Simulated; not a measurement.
# Trial structures of Al4NF: starts and ends

Method: DFT PBE, scalar-relativistic, plane waves, PAW. Settings: cutoff 420 eV, Γ-centred meshes spaced at most about 0.3 Å⁻¹, and about 0.25 Å⁻¹ or finer for metals (2π included), Gaussian smearing. Collinear spin in cells that started with moments and kept them past the coarse steps, no spin elsewhere.

Each guess was relaxed in cell and atoms at zero pressure, within the symmetry of its start. All energies are static (0 K, no zero-point motion). Coordination counts F or N atoms around Al (for each partner element, those within 1.25 times its shortest distance or 1.15 times the sum of covalent radii, where it is the nearest in units of that sum or under 1.3; a plus sign parts groups by distance over the sum of covalent radii; the shortest distance is added where it exceeds 1.18 times the sum of covalent radii; a slash parts the counts of unlike sites).

```tsv
guess	made from	start group	V start (Å³/atom)	end group	V end (Å³/atom)	coordination at the end	gap on mesh (eV)	largest moment (μB)	E over the lowest end (meV/atom)
1	CeCo4Cu type	P-6m2	14.0	P-6m2	17.0	Al 2/3 from 3.7 Å	0	-	352
2	RbAlF4 type	P4/mmm	11.4	P4/mmm	17.9	Al 1 from 2.6 Å/2	0	-	445
3	YbCu4Ni type	F-43m	13.6	F-43m	16.6	Al 3 from 3.0 Å	0	0.0	1110
4	H4NCl type	P-43m	11.4	P-43m	15.1	Al 1+1	0	-	0
5	NbVB4 type	P6/mmm	11.9	P6/mmm	15.7	Al 3 from 2.9 Å	0	-	965
6	AlTlF4 type	P4/mmm	12.7	P4/mmm	21.3	Al 1 from 2.8 Å/2	0	1.6	1403
7	LaAlNi4 type	Cmmm	14.2	?	?	?	?	?	?
```

Guess 7 as it starts:

```
Al N F
1.0
     2.55087   -4.18436    0.00000
     2.55087    4.18436    0.00000
     0.00000    0.00000    3.98828
Al N F
4 1 1
Direct
  0.16943 0.83057 0.00000
  0.83057 0.16943 0.00000
  0.00000 0.50000 0.50000
  0.50000 0.00000 0.50000
  0.00000 0.00000 0.50000
  0.50000 0.50000 0.00000
```

Question: Predict the end of this guess and its energy over the lowest end.

Answer: It ends in space group Cmmm (No. 65), with a = 5.260 Å, b = 6.745 Å, c = 5.117 Å, 15.1 Å³/atom and no gap, without spin. It lies 102 meV/atom over the lowest end, above guess 4 and below guess 1. Counting F or N atoms around Al, this end has Al 1/2 and the lowest (guess 4) has Al 1+1.

Space group Cmmm (No. 65). a = 5.260 Å, b = 6.745 Å, c = 5.117 Å, α = 90.00°, β = 90.00°, γ = 90.00°
```csv
atom,site,symmetry,x,y,z
Al,4i,m2m,0.5000,0.2649,0.0000
Al,4f,..2/m,0.2500,0.2500,0.5000
N,2d,mmm,0.0000,0.0000,0.5000
F,2b,mmm,0.5000,0.0000,0.0000
```

Energies over the elements count from the elements' standard structures at the same level (F₂, N₂ as molecules), with no fitted energy shifts.

Question: Is the lowest end bound against the elements?

Answer: Yes: its formation energy is −0.39 eV/atom. A negative formation energy is needed for stability but isn't enough: competing phases decide.

No dispersion correction is applied, so the spacing and binding between layers, chains or molecules are poorly described (P4/mmm at 21.3 Å³/atom), and this can change margins and order among such cells. Another magnetic order may lie lower. Cells relaxed within their symmetry can be saddle points. A lower structure may well exist outside this small set. Some structure types and database cells were kept out of the candidates from the start, so a known form may be missing.

Timing: 7 of the runs behind this (PBE cell relaxation; inputs of 6 atoms) took 50 s to 6.2 min of wall time each (median 2.7 min), on one thread of Intel Xeon at 2.5 GHz (Skylake/Cascade Lake). Launch command: `dft run input.yaml --threads 1 --pin off --max-ram 2560MiB --backend cpu --events-out ev --progress --plain --runs-dir out`. The hosts were shared with other jobs. The program was a development build.
